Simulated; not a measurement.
The elements of this relaxed trial crystal are hidden behind letters.

```
lattice vectors (Å)
   3.1705   -4.3438    0.0000
   3.1705    4.3438    0.0000
   0.0000    0.0000    2.9782
fractional positions
X 0.0000 0.0000 0.0000
X 0.0000 0.5000 0.5000
X 0.5000 0.0000 0.5000
Z 0.5000 0.5000 0.0000
Q 0.2667 0.7333 0.0000
Q 0.7333 0.2667 0.0000
Q 0.2819 0.2819 0.5000
Q 0.7181 0.7181 0.5000
```

Level of theory: DFT PBE, scalar-relativistic, plane waves, PAW. Cutoff 420 eV, Γ-centred 8×8×12 mesh (8-atom cell), Gaussian smearing of 0.10 eV, no spin polarisation.

| Property | Result |
| --- | --- |
| Space group | Cmmm (No. 65) |
| Conventional cell | a = 6.341 Å, b = 8.688 Å, c = 2.978 Å |
| Volume per atom | 10.25 Å³ |
| Density | 12.67 g/cm³ |
| Formation energy | −0.89 eV/atom |
| Gap on the 8×8×12 mesh of the 8-atom cell | 0 eV (a metal) |

Energies are uncorrected and count from the elements' standard states at the same level.

**Question.** X is a d-block element of period 6, Z is a p-block element of period 3 and Q is a p-block element of period 2. Which elements are they?

**Answer.** X = Ta, Z = Al, Q = N, so the formula is Ta3AlN4. Density times volume gives a mean mass of 12.67 × 10.25/1.6605 = 78.2 u per atom, and this set has 78.2 u. Ta on a site of symmetry mmm is surrounded by 6 N at 2.32–2.33 Å, 10 Ta at 2.98–3.07 Å and 2 Al at 3.17 Å; Al has 6 N at 2.03 Å, 2 Al at 2.98 Å and 10 Ta at 3.07–3.17 Å; N on a site of symmetry m2m has 1 Al at 2.03 Å, 4 Ta at 2.18 Å and 1 Ta at 2.32 Å; 2 more sites not described. Other sets within the hints have nearly the same mass, so mass alone doesn't settle it; this one was computed.

These runs have no spin–orbit coupling, which can matter for Ta. A structure relaxed within its symmetry needn't be a true minimum. Another cell of Ta3AlN4 relaxed alike, in P-6m2, lies 86 meV/atom lower, so this cell isn't the stable form at this level.

Wall time of the runs with 8 atoms in the input, where recorded: PBE single point (3 runs), 6.4 to 37 s each; PBE cell relaxation (3 runs), 64 s to 2.5 min each. They ran on one thread of Arm Neoverse V1. Launch command: `dft run input.yaml --threads 1 --pin off --max-ram 2560MiB --backend cpu --events-out ev --progress --plain --runs-dir out`. This isn't a like-for-like benchmark. The hosts were shared with other jobs. The program was a development build.
